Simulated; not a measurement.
Theory: DFT PBE, scalar-relativistic, plane waves, PAW. Settings: cutoff 420 eV, Γ-centred meshes spaced at most about 0.3 Å⁻¹, and about 0.25 Å⁻¹ or finer for metals (2π included), Gaussian smearing. No spin polarisation.

Each guess is relaxed in cell and atoms at zero pressure, on a coarse mesh first where it starts far from rest and then on a converged one. The steps can't lower the symmetry of the start, but it can rise. Energies are static (0 K, no zero-point motion).

Two unrelaxed guesses for Sc3B2P:

Guess 1.

```
Sc B P
1.0
     2.24995   -2.28999    0.00000
     2.24995    2.28999    0.00000
     0.00000    0.00000    9.44223
Sc B P
3 2 1
Direct
  0.00000 0.00000 0.82040
  0.00000 0.00000 0.17960
  0.50000 0.50000 0.50000
  0.50000 0.50000 0.77580
  0.50000 0.50000 0.22420
  0.00000 0.00000 0.00000
```

Guess 2.

```
Sc B P
1.0
     2.54354    1.46852    4.01736
    -2.54354    1.46852    4.01736
     0.00000   -2.93703    4.01736
Sc B P
3 2 1
Direct
  0.00000 0.50000 0.50000
  0.50000 0.50000 0.00000
  0.50000 0.00000 0.50000
  0.12491 0.12491 0.12491
  0.87509 0.87509 0.87509
  0.50000 0.50000 0.50000
```

**Question.** Where do they end, and which end is lower?

**Answer.** Guess 2 ends lower, by 0.47 eV/atom. Guess 1: Cmmm at 16.2 Å³/atom → P4/mmm at 18.9 Å³/atom; Guess 2: R-3m at 15.0 Å³/atom → R-3m at 17.9 Å³/atom. Counting B or P atoms around Sc (for each partner element, those within 1.25 times its shortest distance or 1.15 times the sum of covalent radii, where it is the nearest in units of that sum or under 1.3; a plus sign parts groups by distance over the sum of covalent radii; a slash parts the counts of unlike sites), the end of guess 1 has Sc 2/5 and the end of guess 2 has Sc 2+2+4. The end of guess 2 holds B–B pairs (shortest 1.63 Å); in the end of guess 1 the shortest B–B distance is 3.14 Å. End of guess 1. Conventional cell: a = 3.142 Å, c = 11.475 Å. Around Sc on a site of symmetry 4mm lie 4 B at 2.40 Å, 1 P at 2.61 Å and 4 Sc at 3.14 Å; around B lie 1 Sc at 2.23 Å and 4 Sc at 2.40 Å; P has 2 Sc at 2.61 Å and 4 P at 3.14 Å; 1 more site not described. End of guess 2. Conventional cell: a = 6.430 Å, c = 9.021 Å. Sc has 2 P at 2.39 Å, 2 B at 2.87 Å, 4 Sc at 3.22 Å and 4 B at 3.32 Å; B has 1 B at 1.63 Å; P has 6 Sc at 2.39 Å.

Ends held by symmetry can be saddle points.
